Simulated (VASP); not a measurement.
Set up this calculation in VASP 6.6.1, as the native input.

| Quantity | Value |
| --- | --- |
| Task | relaxation of cell and atoms |
| Functional | PBE |
| Potentials or basis | VASP PAW PBE potentials, release 64 (Si, Ru_pv) |
| Cutoff | 520 eV |
| k mesh | 7 × 7 × 5 |
| Occupations | gaussian, width 0.15 eV |
| Spin | no spin polarisation |
| Further INCAR settings | PREC = Normal; ALGO = Fast; EDIFF = 0.0001; IBRION = 2; EDIFFG = -0.08; NSW = 24; ISIF = 3 |

The structure of Si2Ru lies in POSCAR:

```
Si2Ru
1.0
    3.5827862100      0.0000000000      0.0000000000
   -1.7913931000      3.1027838700      0.0000000000
    0.0000000000      0.0000000000      4.0506243300
Si Ru
2 1
Direct
    0.3333333300      0.6666666700      0.6351504100
    0.6666666700      0.3333333300      0.3648495900
    0.0000000000      0.0000000000      0.5000000000
```

The cell was built by a generator and needn't be a form met in nature.

The input as run:

INCAR

```
  PREC = Normal
  ENCUT = 520
  EDIFF = 1E-4
  ISMEAR = 0
  SIGMA = 0.15
  LREAL = False
  LASPH = True
  NELM = 60
  ALGO = Fast
  ISIF = 3
  LWAVE = False
  LCHARG = False
  GGA = PE
  IBRION = 2
  NSW = 24
  EDIFFG = -0.08
```

KPOINTS

```
regular mesh
0
Gamma
  7 7 5
```

Potentials or basis: VASP PAW PBE potentials, release 64 (Si, Ru_pv).

Launch:

```sh
$ cat potpaw_PBE.64/Si/POTCAR potpaw_PBE.64/Ru_pv/POTCAR > POTCAR
$ mpirun -np 1 vasp_std > vasp.out
```

It gave:

The relaxed volume is 14.47 Å³/atom and the relaxed cell is a = 4.175 Å, b = 4.175 Å, c = 2.876 Å, α = 90.00°, β = 90.00°, γ = 120.00°. The space group after relaxing (to 0.05 Å) is P-3m1 (No. 164), the energy gained by relaxing is 1258.9 meV/atom and the ionic steps are 18. The pressure after relaxing is 0.8 GPa, the largest force after relaxing is 0.011 eV/Å and the band gap on the k mesh is none (metal or under the smearing width).

Caveat: the relaxation stopped at a loose force limit of 0.08 eV/Å, so its end isn't a converged minimum.

It took 54 s on 1 thread of Intel(R) Xeon(R) 6975P-C (Granite Rapids), with other jobs on the host, peak memory 0.14 GiB.
